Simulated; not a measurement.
# What DFT gives for LaAs$_{2}$

```
La As
1.0
     0.00000    4.05521    4.05521
     4.05521    0.00000    4.05521
     4.05521    4.05521    0.00000
La As
2 4
Direct
  0.00000 0.00000 0.00000
  0.25000 0.25000 0.25000
  0.62500 0.62500 0.62500
  0.12500 0.62500 0.62500
  0.62500 0.62500 0.12500
  0.62500 0.12500 0.62500
```

The numbers come from plane-wave PAW DFT: PBE, no spin polarisation, 420 eV, 7×7×7 Γ-centred k points, gaussian occupations (width 0.0887 eV). Nothing was relaxed.

- Forces: The forces vanish by the symmetry of the sites.
- Formation energy: -0.55 eV an atom against the elements' usual phases (free molecules for gases, crystals otherwise, with no correction for O₂ or N₂), so it is bound against them; other compounds may still compete. Relaxing would lower it.
- Electronic structure: It is a metal, with about 4.2 states/eV a cell as the mean within 0.25 eV of the Fermi level, mostly La d (49 %) and As p (28 %).
- Contacts: As–As at 2.87 Å: least valence density 0.25 e/Å³ and ELF 0.35 there. La–As at 3.36 Å: least valence density 0.14 e/Å³ and ELF 0.16 there. La–La at 3.51 Å: least valence density 0.11 e/Å³ and ELF 0.08 there. These are pseudo-fields; inside the PAW spheres they differ from the all-electron ones.
- Stress: The pressure is 3.0 GPa (compression positive), so with the atoms held at these fractions the cell would first expand.

Origin: a known structure type with other elements, at an estimated volume, so it need not be a known compound. Caveats: many states at the Fermi level without spin polarisation, so a magnetic state may lie lower; f levels without a U or exact exchange are poorly placed.

The run behind this (6 atoms in its input) took 23 s (wall time) on one thread (processor not recorded). The program was a development build.
